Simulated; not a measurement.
All numbers below come from an electronic-structure code, DFT PBE, scalar-relativistic, plane waves, PAW. Settings: cutoff 420 eV, Γ-centred meshes spaced at most about 0.3 Å⁻¹, and about 0.25 Å⁻¹ or finer for metals (2π included), Gaussian smearing. No spin polarisation in the final relaxations.

Temperature and zero-point effects are left out. All come from trial cells, and lower structures may exist.

Task: These unrelaxed guesses for HfZr2Si3 are each relaxed within their symmetry. Order them by the energy at which they end, lowest first.
A.

```
CELL_PARAMETERS angstrom
5.97550 0.00000 0.00000
-2.98775 5.17494 0.00000
0.00000 0.00000 3.12613
ATOMIC_POSITIONS crystal
Zr 0.66667 0.33333 0.50000
Zr 0.33333 0.66667 0.50000
Hf 0.00000 0.00000 0.50000
Si 0.50000 0.50000 0.00000
Si 0.50000 0.00000 0.00000
Si 0.00000 0.50000 0.00000
```

B.

```
CELL_PARAMETERS angstrom
7.77156 0.00000 0.00000
-3.88578 6.73037 0.00000
0.00000 0.00000 4.07206
ATOMIC_POSITIONS crystal
Zr 0.50000 0.00000 0.00000
Zr 0.50000 0.50000 0.00000
Zr 0.00000 0.50000 0.00000
Zr 0.00000 0.00000 0.00000
Hf 0.33333 0.66667 0.50000
Hf 0.66667 0.33333 0.50000
Si 0.16376 0.32752 0.50000
Si 0.83624 0.16376 0.50000
Si 0.67248 0.83624 0.50000
Si 0.83624 0.67248 0.50000
Si 0.16376 0.83624 0.50000
Si 0.32752 0.16376 0.50000
```

Result: B (ends in P6/mmm, 0 meV/atom), A (ends in P6/mmm, 36 meV/atom).

These runs have no spin–orbit coupling, which can matter for Hf. Cells relaxed within their symmetry can be saddle points. Some structure types and database cells were kept out of the candidates from the start, so a known form may be missing.

Of two of the runs behind this (PBE cell relaxation; inputs of 6 to 12 atoms), the shorter needed 84 s of wall time and the longer 3.7 min, on one thread of Arm Neoverse V2. Launch command: `dft run input.yaml --threads 1 --pin off --max-ram 2560MiB --backend cpu --events-out ev --progress --plain --runs-dir out`. The hosts were shared, so the times are rough. The program was a development build.
